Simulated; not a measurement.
Level of theory: DFT PBE, scalar-relativistic, plane waves, PAW. All cells share a 420 eV cutoff and Γ-centred k meshes spaced at most about 0.3 Å⁻¹ (about 0.25 or finer for metals, 2π included). No spin polarisation.

Energies over the elements count from the elements' standard structures at the same level, with no fitted energy shifts.

Temperature and zero-point effects are left out. The comparison covers the computed candidates alone. Weakly bound directions are ill-defined at this level, which has no dispersion term. The reference forms of S and Se are held partly by dispersion forces, which this level lacks.

A search for ZnCdSe4S2 gave 6 distinct relaxed structures. Coordination counts S or Se atoms around Cd and Zn (for each partner element, those within 1.25 times its shortest distance or 1.15 times the sum of covalent radii, where it is the nearest in units of that sum or under 1.3). Cells relaxed within their symmetry can be saddle points.

Question: Which structure of ZnCdSe4S2 came out lowest?

Answer: The one with space group Pm (No. 6), reached from: a cell proposed by chemical analogy. It has a = 6.484 Å, b = 3.870 Å, c = 8.757 Å, β = 94.8°, 27.4 Å³/atom, no gap on the mesh. Zn is surrounded by 3 S at 2.29–2.30 Å; Cd has 3 S at 2.56–2.59 Å and 2 Se at 3.00 Å; around Se on its first site lie 1 Se at 2.28 Å and 2 Cd at 3.00 Å; S on its first site is surrounded by 1 Zn at 2.29 Å and 2 Cd at 2.59 Å; 4 more sites not described. Its energy over the elements is −0.14 eV/atom. It lies below the elements, which doesn't yet make it stable against other compounds or structures. An observed structure of this formula, if there is one, may be missing.

```
Zn Cd Se S
1.0
     6.48424    0.00000    0.00000
     0.00000    3.86968    0.00000
    -0.73560    0.00000    8.72636
Zn Cd Se S
1 1 4 2
Direct
  0.15843 0.00000 0.50798
  0.68098 0.50000 0.44938
  0.67690 0.00000 0.18778
  0.00204 0.00000 0.10730
  0.33915 0.50000 0.83942
  0.00962 0.50000 0.88629
  0.84733 0.00000 0.61293
  0.28554 0.50000 0.40892
```

Question: How much higher is the P-4 structure with 29.4 Å³/atom and coordination Zn 4, Cd 4 (reached from: a cell proposed by chemical analogy)?

Answer: 38 meV/atom. Its gap on the mesh is 0.57 eV.

Question: How much higher is the P3m1 structure with 23.5 Å³/atom and coordination Zn 4, Cd 4 (reached from: a cell proposed by chemical analogy)?

Answer: 73 meV/atom. It has no gap on its mesh.

Some candidate types were left out of the draw beforehand, so a known form may be missing.
